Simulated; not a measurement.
# The perfect (6,3) C nanotube, part 2 of 4

What gap, if any, does the (6,3) C nanotube have, and how does it change with the functional and under strain?

DFT PBE, plane waves, PAW; relaxation of a wire's period (the session's first sound run).

So far: The structure; Relaxation of atoms and period.

## Step 2: Relaxation of atoms and period (continued)

The steps of the relaxation:

```csv
step,energy less that of the first step (eV),largest force component (eV/Å),pressure (GPa),volume (Å³)
1,0.0000,0.3136,3.01,1906.39
2,-0.6051,0.1494,0.95,1908.36
3,-0.6716,0.0688,0.02,1911.30
4,-0.6751,0.0082,0.00,1911.00
5*,-0.6818,0.0084,0.01,1911.00
```

Relaxation steps marked * repeat the geometry before them on a plane-wave basis chosen anew for their cell, so energy and pressure can jump there.

Forces are held to the 4 operations that the run works with; a distortion that breaks them can't arise in this run.

```csv
cell as run,before,after,change
c (Å),11.271,11.298,+0.2 %
```

The atoms that moved most (Å, along periodic axes as changes of fractional coordinates times the final cell, across vacuum about the mean position):

| atom | dx | dy | dz | length |
| --- | --- | --- | --- | --- |
| C46 | 0.050 | 0.007 | -0.001 | 0.050 |
| C67 | 0.050 | -0.007 | 0.001 | 0.050 |
| C2 | -0.050 | -0.007 | -0.001 | 0.050 |
| C23 | -0.050 | 0.007 | 0.001 | 0.050 |
| C41 | -0.050 | 0.000 | 0.001 | 0.050 |
| C68 | -0.050 | 0.000 | -0.001 | 0.050 |
| C1 | 0.050 | 0.000 | 0.001 | 0.050 |
| C28 | 0.050 | 0.000 | -0.001 | 0.050 |

Numbers from this step:

```yaml
energy_at_zero_smearing: -21062.0840 eV
cell_length_along_the_wire: 11.30 Å
```

The cell's length comes to 11.298 Å with spin left out.

## Step 3: The wire at its relaxed period

This step: DFT PBE, plane waves, PAW; bands of a perfect wire.

At the relaxed period the bands are computed along the axis; those that cross an energy going forward count the channels that a perfect wire would open there.

File input.yaml:

```yaml
crystal:
  lattice:
    - [13.014, 0.0, 0.0]
    - [0.0, 12.997, 0.0]
    - [0.0, 0.0, 11.298156221]
  atoms:
    - { symbol: C, position: [0.74260896, 0.500021743, 0.000110939] }
    - { symbol: C, position: [0.2600942, 0.463815539, 0.047508026] }
    - { symbol: C, position: [0.588666216, 0.726097274, 0.047507031] }
    - { symbol: C, position: [0.651219344, 0.310053853, 0.047508455] }
    - { symbol: C, position: [0.268161165, 0.571550689, 0.071540343] }
    - { symbol: C, position: [0.554019738, 0.263163949, 0.071540096] }
    - { symbol: C, position: [0.677804516, 0.66522779, 0.071539363] }
    - { symbol: C, position: [0.348716817, 0.310095019, 0.118936212] }
    - { symbol: C, position: [0.411403036, 0.726121173, 0.118936005] }
    - { symbol: C, position: [0.73989031, 0.463743134, 0.118936305] }
    - { symbol: C, position: [0.281438494, 0.394555387, 0.142969091] }
    - { symbol: C, position: [0.518093159, 0.74223141, 0.142967392] }
    - { symbol: C, position: [0.700457641, 0.363184313, 0.142968419] }
    - { symbol: C, position: [0.281438494, 0.605413655, 0.190364243] }
    - { symbol: C, position: [0.518093159, 0.257737632, 0.190365942] }
    - { symbol: C, position: [0.700457641, 0.636784729, 0.190364915] }
    - { symbol: C, position: [0.348716817, 0.689874023, 0.214397121] }
    - { symbol: C, position: [0.411403036, 0.273847869, 0.214397329] }
    - { symbol: C, position: [0.73989031, 0.536225908, 0.214397028] }
    - { symbol: C, position: [0.268161165, 0.428418353, 0.26179299] }
    - { symbol: C, position: [0.554019738, 0.736805093, 0.261793237] }
    - { symbol: C, position: [0.677804516, 0.334741252, 0.26179397] }
    - { symbol: C, position: [0.2600942, 0.536153503, 0.285825307] }
    - { symbol: C, position: [0.588666216, 0.273871768, 0.285826302] }
    - { symbol: C, position: [0.651219344, 0.689915189, 0.285824878] }
    - { symbol: C, position: [0.378737112, 0.710366081, 0.333222194] }
    - { symbol: C, position: [0.378669076, 0.289632901, 0.333221435] }
    - { symbol: C, position: [0.74260896, 0.499947299, 0.333222395] }
    - { symbol: C, position: [0.299577265, 0.363118249, 0.357254451] }
    - { symbol: C, position: [0.48183295, 0.742223891, 0.357253589] }
    - { symbol: C, position: [0.718589589, 0.394623123, 0.357254682] }
    - { symbol: C, position: [0.268184649, 0.571619719, 0.40465012] }
    - { symbol: C, position: [0.553948774, 0.263145568, 0.40465094] }
    - { symbol: C, position: [0.677854519, 0.665170657, 0.404650815] }
    - { symbol: C, position: [0.322145481, 0.665170657, 0.428682518] }
    - { symbol: C, position: [0.446051226, 0.263145568, 0.428682394] }
    - { symbol: C, position: [0.731815351, 0.571619719, 0.428683213] }
    - { symbol: C, position: [0.281410411, 0.394623123, 0.476078652] }
    - { symbol: C, position: [0.51816705, 0.742223891, 0.476079745] }
    - { symbol: C, position: [0.700422735, 0.363118249, 0.476078882] }
    - { symbol: C, position: [0.25739104, 0.499947299, 0.500110939] }
    - { symbol: C, position: [0.621262888, 0.710366081, 0.50011114] }
    - { symbol: C, position: [0.621330924, 0.289632901, 0.500111899] }
    - { symbol: C, position: [0.348780656, 0.689915189, 0.547508455] }
    - { symbol: C, position: [0.411333784, 0.273871768, 0.547507031] }
    - { symbol: C, position: [0.7399058, 0.536153503, 0.547508026] }
    - { symbol: C, position: [0.322195484, 0.334741252, 0.571539363] }
    - { symbol: C, position: [0.445980262, 0.736805093, 0.571540096] }
    - { symbol: C, position: [0.731838835, 0.428418353, 0.571540343] }
    - { symbol: C, position: [0.26010969, 0.536225908, 0.618936305] }
    - { symbol: C, position: [0.588596964, 0.273847869, 0.618936005] }
    - { symbol: C, position: [0.651283183, 0.689874023, 0.618936212] }
    - { symbol: C, position: [0.299542359, 0.636784729, 0.642968419] }
    - { symbol: C, position: [0.481906841, 0.257737632, 0.642967392] }
    - { symbol: C, position: [0.718561506, 0.605413655, 0.642969091] }
    - { symbol: C, position: [0.299542359, 0.363184313, 0.690364915] }
    - { symbol: C, position: [0.481906841, 0.74223141, 0.690365942] }
    - { symbol: C, position: [0.718561506, 0.394555387, 0.690364243] }
    - { symbol: C, position: [0.26010969, 0.463743134, 0.714397028] }
    - { symbol: C, position: [0.588596964, 0.726121173, 0.714397329] }
    - { symbol: C, position: [0.651283183, 0.310095019, 0.714397121] }
    - { symbol: C, position: [0.322195484, 0.66522779, 0.76179397] }
    - { symbol: C, position: [0.445980262, 0.263163949, 0.761793237] }
    - { symbol: C, position: [0.731838835, 0.571550689, 0.76179299] }
    - { symbol: C, position: [0.348780656, 0.310053853, 0.785824878] }
    - { symbol: C, position: [0.411333784, 0.726097274, 0.785826302] }
    - { symbol: C, position: [0.7399058, 0.463815539, 0.785825307] }
    - { symbol: C, position: [0.25739104, 0.500021743, 0.833222395] }
    - { symbol: C, position: [0.621330924, 0.710336141, 0.833221435] }
    - { symbol: C, position: [0.621262888, 0.289602961, 0.833222194] }
    - { symbol: C, position: [0.281410411, 0.605345919, 0.857254682] }
    - { symbol: C, position: [0.51816705, 0.257745151, 0.857253589] }
    - { symbol: C, position: [0.700422735, 0.636850793, 0.857254451] }
    - { symbol: C, position: [0.322145481, 0.334798385, 0.904650815] }
    - { symbol: C, position: [0.446051226, 0.736823474, 0.90465094] }
    - { symbol: C, position: [0.731815351, 0.428349323, 0.90465012] }
    - { symbol: C, position: [0.268184649, 0.428349323, 0.928683213] }
    - { symbol: C, position: [0.553948774, 0.736823474, 0.928682394] }
    - { symbol: C, position: [0.677854519, 0.334798385, 0.928682518] }
    - { symbol: C, position: [0.299577265, 0.636850793, 0.976078882] }
    - { symbol: C, position: [0.48183295, 0.257745151, 0.976079745] }
    - { symbol: C, position: [0.718589589, 0.605345919, 0.976078652] }
    - { symbol: C, position: [0.378669076, 0.710336141, 0.000111899] }
    - { symbol: C, position: [0.378737112, 0.289602961, 0.00011114] }
kpoints:
  mp_grid: { grid: [1, 1, 8] }
  band_path: { path: ["Γ", Z], npoints: 50 }
scf:
  occupations: { method: fermi_dirac, width: 0.05 }
hamiltonian:
  xc: pbe
output:
  dos: { e_range: [-5, 4] }
  write_potential: true
  write_density: true
  volumetric_format: npy
  elf: true
```

Launch:

```bash
> dft run input.yaml --threads 4 --pin off --max-ram 16384MiB --backend cpu --events-out ev --progress --plain --runs-dir out
```

Numbers of over 12 decimals in the logs are rounded to 6 here.

What it wrote:

```text
[...]
Crystal: 84 atoms, lattice volume = 1911.004 Å³
Basis set: ecut = 420 eV, 37365 PW (Γ)
Bands: 252, of which v1, the nominal top of the filled ones, is band 168 counted from 1 (167 counted from 0)
Symmetry: 4 space group operations
[...]
k-points: 5 of 8
[...]
SCF iter   1: F=—  HF=-21062.050672 eV  |F-HF|=—  |Δ(HF+E_count)|=         —  Δρ=2.97e-3  dr2=1.76e-1  ethr=1.77e-3  ⟨swp⟩=9.6  Hψ=6996  notcnv=0  defer=267
[...]
SCF iter   8: F=-21062.090329 eV  HF=-21062.090329 eV  |F-HF|=3.94e-8  |Δ(HF+E_count)|=   4.56e-8  Δρ=1.11e-6  dr2=5.51e-8  ethr=2.98e-11  ⟨swp⟩=29.8  Hψ=9730  notcnv=0
SCF 1 converged in 8 iterations: F = -21062.090329 eV  dr2 = 5.51e-8
[...]
NSCF: frozen V_eff on 51 k-points
WARN: pass on a band path, mesh or list of k-points: the 51 k-points are solved 20 at a time at the most, because the 14.40 GiB of host memory that the pass is priced against does not hold them all with the solver's workspace as planned. The pass can take longer, above all where fewer k-points are solved at a time than the run has threads. As a rule a larger memory budget leaves room for more at once. The budget is what a run with no `--max-ram-frac` typed is planned for, 0.8 of the host's memory or its container's limit. More memory there lifts it, and so does a share over 0.88 that is typed (of such a share the budget is ten elevenths): [rest of the remark cut]
WARN: The output density's exchange-correlation potential varies sharply where the density is thin. Do not read a vacuum level from v_tot or v_xc, or from such a field of the output density. On a cell that repeats whose density bears no net charge and no dipole along the vacuum's axis use v_es (v_loc + v_h of the components); under efield.dipole_correction with no amplitude use v_es + v_field, which holds any externa [...]
SCF converged after 8 iterations
Free energy (F): -21062.090329 eV
[...]
Internal energy: -21062.076543 eV  (E = F + TS)
E sigma→0 (E₀):  -21062.083436 eV
Entropy (-TS):   -0.013785 eV (-0.164 meV/atom)
Fermi energy:    0.196543 eV
[...]
--- Band table (eV; the first three rows and the last of 5) ---
  k-point 0: bands = [... 164 lower, -1.3697, -1.3697, -0.0229, -0.0229, 0.3926, 0.3926, 1.1530, 1.1530, ... 80 higher]
  k-point 1: bands = [... 164 lower, -1.4639, -1.3370, -0.4226, 0.0514, 0.3495, 0.7468, 1.0384, 1.1938, ... 80 higher]
  k-point 2: bands = [... 164 lower, -1.4239, -1.3194, -0.8486, -0.2640, 0.6769, 0.9263, 1.1095, 1.1191, ... 80 higher]
  k-point 4: bands = [... 164 lower, -1.5781, -1.5781, -0.8356, -0.8356, 0.8656, 0.8656, 1.2059, 1.2059, ... 80 higher]
```

Elapsed: 13 min, on 4 threads of AMD EPYC 9R14 (Zen 4), shared host; peak memory 13 GiB; 53 min of CPU time.

This step gave:

```yaml
energy_at_zero_smearing: -21062.0834 eV
band_gap: 0.05608 eV
```

The electronic bands at the labelled points (eV, zero at the Fermi level; v1 is the highest filled band, c1 the lowest empty one):

```
  point     v4     v3     v2     v1    c1    c2    c3    c4
      Γ  -1.57  -1.57  -0.22  -0.22  0.20  0.20  0.96  0.96
halfway  -1.62  -1.52  -1.05  -0.46  0.48  0.73  0.91  0.92
      Z  -1.77  -1.77  -1.03  -1.03  0.67  0.67  1.01  1.01
```

Valence density in the cb plane at fractional x = 0.268, with atoms of C within 0.2 Å of it. It is the smooth field of the valence electrons, not physical close to the nuclei.

Values in e/Å³, 13 rows by 16 columns, each cell a mean:
```
0.0 0.0 0.0 0.0 0.0 0.0 0.0 0.0 0.0 0.0 0.0 0.0 0.0 0.0 0.0 0.0
0.0 0.0 0.0 0.0 0.0 0.0 0.0 0.0 0.0 0.0 0.0 0.0 0.0 0.0 0.0 0.0
0.0 0.0 0.0 0.0 0.0 0.0 0.0 0.0 0.0 0.0 0.0 0.0 0.0 0.0 0.0 0.0
0.1 0.0 0.1 0.2 0.1 0.1 0.2 0.2 0.2 0.2 0.2 0.2 0.2 0.1 0.1 0.2
1.0 0.5 0.8 1.0 0.3 0.2 0.9 0.6 0.2 0.6 1.2 0.7 0.7 1.1 1.1 1.2
1.4 1.8 1.3 1.5 1.5 1.5 1.8 1.3 0.6 1.2 1.5 0.4 0.5 1.6 1.0 0.5
1.5 1.4 0.4 0.6 1.7 0.9 0.5 1.5 1.7 1.2 1.5 1.5 1.5 1.7 1.2 0.8
1.1 1.5 1.6 1.6 1.7 1.1 0.8 1.6 1.2 0.3 0.7 1.6 0.6 0.5 1.5 1.6
0.1 0.4 0.8 0.4 0.4 0.9 0.9 0.8 0.8 0.7 0.8 0.9 0.4 0.3 0.8 0.5
0.1 0.1 0.1 0.0 0.0 0.1 0.1 0.0 0.1 0.1 0.1 0.1 0.1 0.1 0.1 0.1
0.0 0.0 0.0 0.0 0.0 0.0 0.0 0.0 0.0 0.0 0.0 0.0 0.0 0.0 0.0 0.0
0.0 0.0 0.0 0.0 0.0 0.0 0.0 0.0 0.0 0.0 0.0 0.0 0.0 0.0 0.0 0.0
0.0 0.0 0.0 0.0 0.0 0.0 0.0 0.0 0.0 0.0 0.0 0.0 0.0 0.0 0.0 0.0
```
Columns run along c (11.3 Å), rows up along b (13.0 Å). Atoms in or near the plane, at fractional coordinates: C at (0.05, 0.46), C at (0.07, 0.57), C at (0.14, 0.39), C at (0.19, 0.61), C at (0.26, 0.43), C at (0.29, 0.54), C at (0.40, 0.57), C at (0.48, 0.39), C at (0.50, 0.50), C at (0.62, 0.54), C at (0.71, 0.46), C at (0.83, 0.50), C at (0.86, 0.61), C at (0.93, 0.43).

Electrostatic potential energy in the cb plane at fractional x = 0.268, with atoms of C within 0.2 Å of it. With pseudopotentials it is smooth inside the atoms' cores, unlike the true potential.

Ten even steps from '0' (-60 eV) to '9' (4 eV), each cell a mean:
```
99999999999999999999999999999999
99999999999999999999999999999999
99999999999999999999999999999999
99999999999999999999999999999999
99999999999999999999999999999999
99999999999999999999999999999999
99999999999999999999999999999999
79999989999988889998778878899976
47888435899987789986237887634742
63136102778621489987568998301676
72027766203510367751148998646899
75578987313777610352146674005898
30158886457898732588750035225557
53353462006888535899873368884004
88840156456456202788854689987447
99986689986347767878853689988789
99999999999889999888988899998889
99999999999999999999999999999999
99999999999999999999999999999999
99999999999999999999999999999999
99999999999999999999999999999999
99999999999999999999999999999999
99999999999999999999999999999999
99999999999999999999999999999999
```
Columns run along c (11.3 Å; values clipped at the 3rd and 97th percentile), rows up along b (13.0 Å). Atoms in or near the plane, at fractional coordinates: C at (0.05, 0.46), C at (0.07, 0.57), C at (0.14, 0.39), C at (0.19, 0.61), C at (0.26, 0.43), C at (0.29, 0.54), C at (0.40, 0.57), C at (0.48, 0.39), C at (0.50, 0.50), C at (0.62, 0.54), C at (0.71, 0.46), C at (0.83, 0.50), C at (0.86, 0.61), C at (0.93, 0.43).

ELF in the cb plane at fractional x = 0.268, with atoms of C within 0.2 Å of it. It is the smooth field of the valence electrons, not physical close to the nuclei.

Values, 13 rows by 16 columns, each cell a mean:
```
0.00 0.00 0.00 0.00 0.00 0.00 0.00 0.00 0.00 0.00 0.00 0.00 0.00 0.00 0.00 0.00
0.01 0.00 0.01 0.01 0.01 0.01 0.00 0.00 0.01 0.01 0.00 0.00 0.01 0.00 0.00 0.01
0.11 0.02 0.06 0.17 0.11 0.10 0.11 0.10 0.15 0.13 0.03 0.06 0.14 0.04 0.01 0.10
0.42 0.04 0.27 0.59 0.25 0.18 0.52 0.54 0.45 0.53 0.41 0.49 0.57 0.29 0.15 0.50
0.71 0.40 0.56 0.63 0.31 0.21 0.77 0.62 0.19 0.57 0.61 0.65 0.66 0.64 0.70 0.62
0.64 0.44 0.68 0.63 0.56 0.72 0.41 0.66 0.38 0.57 0.65 0.27 0.32 0.68 0.54 0.34
0.56 0.63 0.23 0.40 0.68 0.49 0.33 0.63 0.53 0.59 0.68 0.49 0.76 0.44 0.65 0.44
0.53 0.74 0.48 0.76 0.44 0.63 0.51 0.54 0.61 0.17 0.49 0.73 0.41 0.35 0.57 0.55
0.07 0.51 0.69 0.36 0.41 0.64 0.69 0.56 0.76 0.65 0.69 0.62 0.43 0.35 0.75 0.56
0.13 0.37 0.46 0.08 0.11 0.48 0.27 0.06 0.35 0.48 0.30 0.35 0.45 0.42 0.47 0.36
0.07 0.10 0.09 0.02 0.03 0.09 0.03 0.00 0.05 0.07 0.01 0.03 0.11 0.08 0.05 0.07
0.01 0.00 0.00 0.00 0.00 0.01 0.00 0.00 0.00 0.00 0.00 0.00 0.00 0.00 0.00 0.00
0.00 0.00 0.00 0.00 0.00 0.00 0.00 0.00 0.00 0.00 0.00 0.00 0.00 0.00 0.00 0.00
```
Columns run along c (11.3 Å), rows up along b (13.0 Å). Atoms in or near the plane, at fractional coordinates: C at (0.05, 0.46), C at (0.07, 0.57), C at (0.14, 0.39), C at (0.19, 0.61), C at (0.26, 0.43), C at (0.29, 0.54), C at (0.40, 0.57), C at (0.48, 0.39), C at (0.50, 0.50), C at (0.62, 0.54), C at (0.71, 0.46), C at (0.83, 0.50), C at (0.86, 0.61), C at (0.93, 0.43).

The gap is 0.0561 eV, with spin left out.

## Step 4: Another level of theory, k-mesh 1×1×6

This step: DFT LDA, plane waves, PAW; bands of a perfect wire at the PBE geometry.

The atoms stay at the PBE geometry and the functional changes. At fixed atoms LDA and the gradient-corrected functionals usually give like bands; this run checks that. Against the first PBE run of this kind, the mesh along the wire has 6 points against 8.

Edit input.yaml of step 3 so:

```diff
@@ -91,3 +91,3 @@
 kpoints:
-  mp_grid: { grid: [1, 1, 8] }
+  mp_grid: { grid: [1, 1, 6] }
   band_path: { path: ["Γ", Z], npoints: 50 }
@@ -96,8 +96,2 @@
 hamiltonian:
-  xc: pbe
-output:
-  dos: { e_range: [-5, 4] }
-  write_potential: true
-  write_density: true
-  volumetric_format: npy
-  elf: true
+  xc: lda
```

What it wrote:

```text
[...]
Crystal: 84 atoms, lattice volume = 1911.004 Å³
Basis set: ecut = 420 eV, 37365 PW (Γ)
Bands: 252, of which v1, the nominal top of the filled ones, is band 168 counted from 1 (167 counted from 0)
Symmetry: 4 space group operations
[...]
k-points: 4 of 6
[...]
SCF iter   1: F=—  HF=-20391.152609 eV  |F-HF|=—  |Δ(HF+E_count)|=         —  Δρ=3.84e-3  dr2=1.60e-1  ethr=1.77e-3  ⟨swp⟩=10.0  Hψ=5843  notcnv=0  defer=216
[...]
SCF iter   8: F=-20391.175285 eV  HF=-20391.175285 eV  |F-HF|=6.14e-8  |Δ(HF+E_count)|=   8.05e-9  Δρ=1.32e-6  dr2=7.45e-8  ethr=2.98e-11  ⟨swp⟩=30.2  Hψ=8077  notcnv=0
SCF 1 converged in 8 iterations: F = -20391.175285 eV  dr2 = 7.45e-8
[...]
SCF converged after 8 iterations
Free energy (F): -20391.175285 eV
[...]
Internal energy: -20391.167462 eV  (E = F + TS)
E sigma→0 (E₀):  -20391.171373 eV
Entropy (-TS):   -0.007823 eV (-0.093 meV/atom)
Fermi energy:    -0.085300 eV
[...]
--- Band table (eV) ---
  k-point 0: bands = [... 164 lower, -1.6368, -1.6368, -0.2969, -0.2969, 0.1165, 0.1165, 0.8619, 0.8619, ... 80 higher]
  k-point 1: bands = [... 164 lower, -1.7128, -1.6325, -0.8347, -0.3300, 0.1862, 0.5904, 0.7497, 0.8043, ... 80 higher]
  k-point 2: bands = [... 164 lower, -1.7029, -1.4387, -1.4156, -0.7366, 0.5403, 0.5911, 0.8875, 0.9583, ... 80 higher]
  k-point 3: bands = [... 164 lower, -1.8426, -1.8426, -1.1070, -1.1070, 0.5807, 0.5807, 0.9183, 0.9183, ... 80 higher]
```

The job ended after 13 min (4 threads; peak memory 12 GiB).

Numbers from this step:

```
energy at zero smearing : -20391.1714 eV
band gap                : 0.05914 eV
```

Electronic bands along the path, in eV, zero at the Fermi level; v1 is the highest filled band, c1 the lowest empty one:

```csv
point,v4,v3,v2,v1,c1,c2,c3,c4
Γ,-1.55,-1.55,-0.21,-0.21,0.20,0.20,0.95,0.95
halfway,-1.61,-1.50,-1.04,-0.45,0.48,0.72,0.90,0.92
Z,-1.76,-1.76,-1.02,-1.02,0.67,0.67,1.00,1.00
```

The gap is 0.0591 eV, against 0.0561 eV under PBE at the relaxed period.

## Step 5: Another level of theory, k-mesh 1×1×6 (run 2)

This step: DFT PBEsol, plane waves, PAW; bands of a perfect wire at the PBE geometry.

The atoms stay at the PBE geometry and the functional changes. At fixed atoms LDA and the gradient-corrected functionals usually give like bands; this run checks that. Against the first PBE run of this kind, the mesh along the wire has 6 points against 8.

Edit input.yaml of step 4 so:

```diff
@@ -96,2 +96,2 @@
 hamiltonian:
-  xc: lda
+  xc: pbesol
```

What it wrote:

```text
[...]
Crystal: 84 atoms, lattice volume = 1911.004 Å³
Basis set: ecut = 420 eV, 37365 PW (Γ)
Bands: 252, of which v1, the nominal top of the filled ones, is band 168 counted from 1 (167 counted from 0)
Symmetry: 4 space group operations
[...]
k-points: 4 of 6
[...]
Fermi energy:    0.129970 eV
[...]
--- Band table (eV) ---
  k-point 0: bands = [... 164 lower, -1.4332, -1.4332, -0.0839, -0.0839, 0.3334, 0.3334, 1.0855, 1.0855, ... 80 higher]
  k-point 1: bands = [... 164 lower, -1.5056, -1.4293, -0.6253, -0.1150, 0.4027, 0.8105, 0.9720, 1.0137, ... 80 higher]
  k-point 2: bands = [... 164 lower, -1.4976, -1.2297, -1.2089, -0.5241, 0.7477, 0.8126, 1.0907, 1.1799, ... 80 higher]
  k-point 3: bands = [... 164 lower, -1.6393, -1.6393, -0.8964, -0.8964, 0.7860, 0.7860, 1.1450, 1.1450, ... 80 higher]
[key lines of the parts left out:]
SCF converged after 8 iterations
Free energy (F): -20704.780596 eV
```

Run time: 13 min. Hardware: 4 threads; peak memory 12 GiB.

Electronic bands along the path, in eV, zero at the Fermi level; v1 is the highest filled band, c1 the lowest empty one:

```csv
point,v4,v3,v2,v1,c1,c2,c3,c4
Γ,-1.56,-1.56,-0.21,-0.21,0.20,0.20,0.96,0.96
halfway,-1.62,-1.51,-1.04,-0.45,0.49,0.72,0.91,0.93
Z,-1.77,-1.77,-1.03,-1.03,0.66,0.66,1.01,1.01
```

The gap is 0.0547 eV, against 0.0561 eV under PBE at the relaxed period.

(Part 2 of 4 ends here.)

[Logs are printed without paths, hosts, clocks, repeated set-up lines and the standing remarks that a program may print on its own settings, such as how far it seeks lower states.]

[Hosts, paths, dates, database ids (printed as entryN), source tags and the programs' standing remarks are cut or masked in the printed files.]
